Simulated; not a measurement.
NbP, a known structure type with other elements, at an estimated volume

```
Nb P
1.0
     0.00000    2.51303    2.51303
     2.51303    0.00000    2.51303
     2.51303    2.51303    0.00000
Nb P
1 1
Direct
  0.00000 0.00000 0.00000
  0.50000 0.50000 0.50000
```

Method: PBE, no spin polarisation; PAW, plane waves to 420 eV, 12×12×12 Γ-centred mesh, fermi-dirac occupations (width 0.0454 eV), atoms fixed.

(1) Metal or insulator?

(2) What is the formation energy?

(3) How is the charge shared?

(4) Is the cell too large or too small?

Origin: a known structure type with other elements, at an estimated volume, so it need not be a known compound. Caveats: many states at the Fermi level without spin polarisation, so a magnetic state may lie lower.

Results:

(1) It is a metal, with about 1.5 states/eV a cell as the mean within 0.25 eV of the Fermi level, mostly Nb d (81 %) and P p (12 %).

(2) -0.63 eV an atom against the elements' usual phases (free molecules for gases, crystals otherwise, with no correction for O₂ or N₂), so it is bound against them; other compounds may still compete. Relaxing would lower it.

(3) Bader charges in e: Nb +1.29, P -1.29. In the mean Nb gives up most and P takes most.

(4) The pressure is 5.0 GPa (compression positive), so with the atoms held at these fractions the cell would first expand.

The run behind this (2 atoms in its input) took 11 s of wall time on one thread (processor not recorded). The program was a development build.
